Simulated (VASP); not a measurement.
# ZnSe: absorption at finite temperature by a displaced supercell

ZnSe, F-43m (no. 216), 2 atoms in the cell. LDA, special (one-shot) thermal displacements in a supercell, independent-particle optics; PAW potentials Se, Zn (LDA set).

Variation: as recommended; Supercell: 3 × 3 × 3; Mesh for the optics: 3 × 3 × 3.

## Input

INCAR.step1:
```
SYSTEM = ZnSe
  PREC = Accurate
  ENCUT = 320
  EDIFF = 1E-8
  LREAL = .False.
  LASPH = .True.
  LWAVE = .False.
  LCHARG = .False.
  ALGO = Normal
  NELM = 100
  ISMEAR = 0
  SIGMA = 0.01
  EFERMI = MIDGAP
  GGA = CA
  IBRION = 2
  ISIF = 3
  NSW = 60
  EDIFFG = -0.001
```

INCAR.step2:
```
SYSTEM = ZnSe
  PREC = Accurate
  ENCUT = 320
  EDIFF = 1E-6
  LREAL = .False.
  LASPH = .True.
  LWAVE = .False.
  LCHARG = .False.
  ALGO = Normal
  NELM = 100
  ISMEAR = 0
  SIGMA = 0.01
  EFERMI = MIDGAP
  GGA = CA
  IBRION = 6
  NFREE = 2
  POTIM = 0.015
  NSW = 1
  PHON_LMC = .True.
  PHON_NSTRUCT = 0
  PHON_NTLIST = 3
  PHON_TLIST = 0.0 300.0 700.0
  KPAR = 2
```

INCAR.step3:
```
SYSTEM = ZnSe
  PREC = Normal
  ENCUT = 320
  EDIFF = 1E-6
  LREAL = Auto
  LASPH = .True.
  LWAVE = .False.
  LCHARG = .False.
  ALGO = Normal
  NELM = 100
  ISMEAR = 0
  SIGMA = 0.05
  EFERMI = MIDGAP
  GGA = CA
  NCORE = 1
  LOPTICS = .True.
  CSHIFT = 0.02
  NEDOS = 3000
  KPAR = 4
  ISYM = 0
  NBANDS = 378
```

KPOINTS.step1:
```
k-points
0
Gamma
  9 9 9
```

KPOINTS.step2:
```
Automatic mesh
0
Gamma
  2 2 2
  0 0 0
```

KPOINTS.step3:
```
Automatic mesh
0
Gamma
  3 3 3
  0 0 0
```

POSCAR.step1:
```
ZnSe
1.0
    0.0000000000      2.8338000000      2.8338000000
    2.8338000000      0.0000000000      2.8338000000
    2.8338000000      2.8338000000      0.0000000000
Se Zn
1 1
Direct
    0.7500000000      0.7500000000      0.7500000000
    0.0000000000      0.0000000000      0.0000000000
```

POSCAR.step2:
```
Se Zn
 1.0000000000000000
     0.0000000000000000    8.3599954545947952    8.3599954545947952
     8.3599954545947952    0.0000000000000000    8.3599954545947952
     8.3599954545947952    8.3599954545947952    0.0000000000000000
 Se  Zn
  27  27
Direct
  0.2500000000000000  0.2500000000000000  0.2500000000000000
  0.2500000000000000  0.2500000000000000  0.5833333333333333
  0.2500000000000000  0.2500000000000000  0.9166666666666666
  0.2500000000000001  0.5833333333333334  0.2499999999999999
  0.2499999999999999  0.5833333333333331  0.5833333333333334
  0.2500000000000001  0.5833333333333335  0.9166666666666665
  0.2500000000000000  0.9166666666666666  0.2500000000000000
  0.2500000000000001  0.9166666666666669  0.5833333333333331
  0.2499999999999998  0.9166666666666664  0.9166666666666669
  0.5833333333333334  0.2500000000000002  0.2499999999999998
  0.5833333333333331  0.2499999999999999  0.5833333333333334
  0.5833333333333335  0.2500000000000001  0.9166666666666665
  0.5833333333333333  0.5833333333333333  0.2500000000000000
  0.5833333333333333  0.5833333333333333  0.5833333333333333
  0.5833333333333333  0.5833333333333333  0.9166666666666667
  0.5833333333333333  0.9166666666666666  0.2500000000000000
  0.5833333333333335  0.9166666666666670  0.5833333333333330
  0.5833333333333334  0.9166666666666666  0.9166666666666666
  0.9166666666666666  0.2500000000000000  0.2500000000000000
  0.9166666666666669  0.2500000000000001  0.5833333333333331
  0.9166666666666664  0.2499999999999998  0.9166666666666669
  0.9166666666666665  0.5833333333333331  0.2500000000000001
  0.9166666666666670  0.5833333333333335  0.5833333333333330
  0.9166666666666666  0.5833333333333334  0.9166666666666666
  0.9166666666666666  0.9166666666666666  0.2500000000000000
  0.9166666666666666  0.9166666666666666  0.5833333333333334
  0.9166666666666666  0.9166666666666666  0.9166666666666666
  0.0000000000000000  0.0000000000000000 -0.0000000000000000
  0.0000000000000000  0.0000000000000000  0.3333333333333333
  0.0000000000000000  0.0000000000000000  0.6666666666666666
  0.0000000000000000  0.3333333333333333 -0.0000000000000000
 -0.0000000000000001  0.3333333333333332  0.3333333333333334
  0.0000000000000000  0.3333333333333334  0.6666666666666666
  0.0000000000000000  0.6666666666666666 -0.0000000000000000
  0.0000000000000001  0.6666666666666669  0.3333333333333333
 -0.0000000000000002  0.6666666666666664  0.6666666666666669
  0.3333333333333333  0.0000000000000000 -0.0000000000000000
  0.3333333333333332 -0.0000000000000001  0.3333333333333334
  0.3333333333333334  0.0000000000000000  0.6666666666666666
  0.3333333333333333  0.3333333333333333 -0.0000000000000000
  0.3333333333333333  0.3333333333333333  0.3333333333333333
  0.3333333333333333  0.3333333333333333  0.6666666666666667
  0.3333333333333333  0.6666666666666666 -0.0000000000000000
  0.3333333333333333  0.6666666666666667  0.3333333333333333
  0.3333333333333334  0.6666666666666666  0.6666666666666666
  0.6666666666666666  0.0000000000000000 -0.0000000000000000
  0.6666666666666669  0.0000000000000001  0.3333333333333333
  0.6666666666666664 -0.0000000000000002  0.6666666666666669
  0.6666666666666666  0.3333333333333333 -0.0000000000000000
  0.6666666666666667  0.3333333333333333  0.3333333333333333
  0.6666666666666666  0.3333333333333334  0.6666666666666666
  0.6666666666666666  0.6666666666666666 -0.0000000000000000
  0.6666666666666666  0.6666666666666666  0.3333333333333334
  0.6666666666666666  0.6666666666666666  0.6666666666666666
```

Commands (each step's output is kept before the next begins; the step before writes the POSCAR.T files):
```
cat potpaw_LDA.64/Se/POTCAR potpaw_LDA.64/Zn/POTCAR > POTCAR
cp INCAR.step1 INCAR
cp KPOINTS.step1 KPOINTS
cp POSCAR.step1 POSCAR
mpirun -np 8 vasp_std > vasp.out
cp CONTCAR POSCAR
cp INCAR.step2 INCAR
cp KPOINTS.step2 KPOINTS
cp POSCAR.step2 POSCAR
mpirun -np 8 vasp_std > vasp.out
cp INCAR.step3 INCAR
cp KPOINTS.step3 KPOINTS
mpirun -np 8 vasp_std > vasp.out
cp POSCAR.T=0. POSCAR
mpirun -np 8 vasp_std > vasp.out
cp POSCAR.T=300. POSCAR
mpirun -np 8 vasp_std > vasp.out
cp POSCAR.T=700. POSCAR
mpirun -np 8 vasp_std > vasp.out
```

## Result

- Zero-point change of the gap (meV): -12

Gap at the supercell's Gamma point:

| T (K) | averaged edges (eV) | extreme levels (eV) | change (meV) |
|---|---|---|---|
| 0 | 1.261 | 1.240 | -11.5 |
| 300 | 1.229 | 1.197 | -43.7 |
| 700 | 1.165 | 1.116 | -107.0 |

Absorptive part of the dielectric function, broadened by 0.25 eV:

| E (eV) | atoms at rest | 0 K | 300 K | 700 K |
|---|---|---|---|---|
| 0.50 | 0.039 | 0.043 | 0.055 | 0.093 |
| 0.80 | 0.331 | 0.358 | 0.445 | 0.654 |
| 1.10 | 1.295 | 1.335 | 1.449 | 1.624 |
| 1.40 | 1.446 | 1.420 | 1.350 | 1.200 |
| 1.70 | 0.621 | 0.624 | 0.652 | 0.816 |
| 2.00 | 1.231 | 1.323 | 1.574 | 2.016 |
| 2.30 | 2.438 | 2.443 | 2.461 | 2.469 |
| 2.60 | 2.029 | 2.079 | 2.293 | 3.017 |
| 2.90 | 3.473 | 3.731 | 4.348 | 5.120 |
| 3.20 | 5.863 | 5.848 | 5.854 | 5.884 |
| 3.50 | 5.554 | 5.561 | 5.787 | 6.660 |
| 3.80 | 6.057 | 6.343 | 7.062 | 8.026 |
| 4.10 | 7.815 | 7.867 | 8.123 | 8.453 |
| 4.40 | 7.329 | 7.316 | 7.573 | 8.733 |
| 4.70 | 6.640 | 7.248 | 8.863 | 10.984 |
| 5.00 | 11.765 | 12.383 | 13.511 | 13.393 |
| 5.30 | 17.345 | 16.524 | 14.827 | 12.827 |
| 5.60 | 12.606 | 12.144 | 11.348 | 10.764 |
| 5.90 | 9.066 | 9.372 | 9.801 | 9.831 |

Limits: The shift is that of supercells of 54 atoms and isn't converged in their size; the gap is that between states which the supercell folds onto Gamma, and can miss the true band edges; in this polar crystal the coupling to long waves, often the larger part of the shift, is missing; the optics are of independent particles, without excitons, on a coarse mesh whose single transitions still show.

VASP 6.6.1 took 2468 s on 8 cores (AMD EPYC 9R45 (Zen 5)), a shared host.
